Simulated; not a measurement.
Theory: DFT PBE, scalar-relativistic, plane waves, PAW. Settings: cutoff 420 eV, Γ-centred meshes spaced at most about 0.3 Å⁻¹, and about 0.25 Å⁻¹ or finer for metals (2π included), Gaussian smearing. No spin polarisation.

All energies are static (0 K, no zero-point motion).

Compare these two cells of Cd2SbO2, each relaxed at this level.

A.

```yaml
crystal:
  lattice:
    - [1.53692, -8.92374, 0.00000]
    - [1.53692, 8.92374, 0.00000]
    - [0.00000, 0.00000, 3.15085]
  atoms:
    - { symbol: Cd, position: [0.32390, 0.67610, 0.50000] }
    - { symbol: Cd, position: [0.67610, 0.32390, 0.50000] }
    - { symbol: Sb, position: [0.00000, 0.00000, 0.00000] }
    - { symbol: O, position: [0.12408, 0.87592, 0.00000] }
    - { symbol: O, position: [0.87592, 0.12408, 0.00000] }
```

B.

```yaml
crystal:
  lattice:
    - [3.24439, 0.00000, 0.00000]
    - [0.00000, 4.03368, 3.37904]
    - [0.00000, -4.03368, 3.37904]
  atoms:
    - { symbol: Cd, position: [0.50000, 0.15314, 0.78828] }
    - { symbol: Cd, position: [0.50000, 0.78828, 0.15314] }
    - { symbol: Sb, position: [0.00000, 0.45676, 0.45676] }
    - { symbol: O, position: [0.00000, 0.11840, 0.11840] }
    - { symbol: O, position: [0.50000, 0.71813, 0.71813] }
```

Question: Which form is favoured at zero pressure, and by what margin per atom?

Answer: A is lower, by 137 meV/atom. A has space group Cmmm (No. 65), 17.3 Å³/atom and no gap on its mesh; B has space group Amm2 (No. 38), 17.7 Å³/atom and no gap. Counting O atoms around Cd and Sb (those within 1.25 times the shortest such distance or 1.15 times the sum of covalent radii, 1.27 where that leaves under three), A has Cd 4, Sb 2 and B has Cd 3, Sb 3. Both come from invented guesses. The lowest form computed isn't among them: it has space group Pm (No. 6), 18.4 Å³/atom and lies 28 meV/atom below the best shown.

These runs have no spin–orbit coupling, which can matter for Sb. In Cmmm, Amm2 an odd number of electrons in the primitive cell allows no gap without spin; a larger cell or a magnetic state could open one. Cells relaxed within their symmetry can be saddle points. Some types were kept out of the candidates beforehand, so the set may lack a known form.
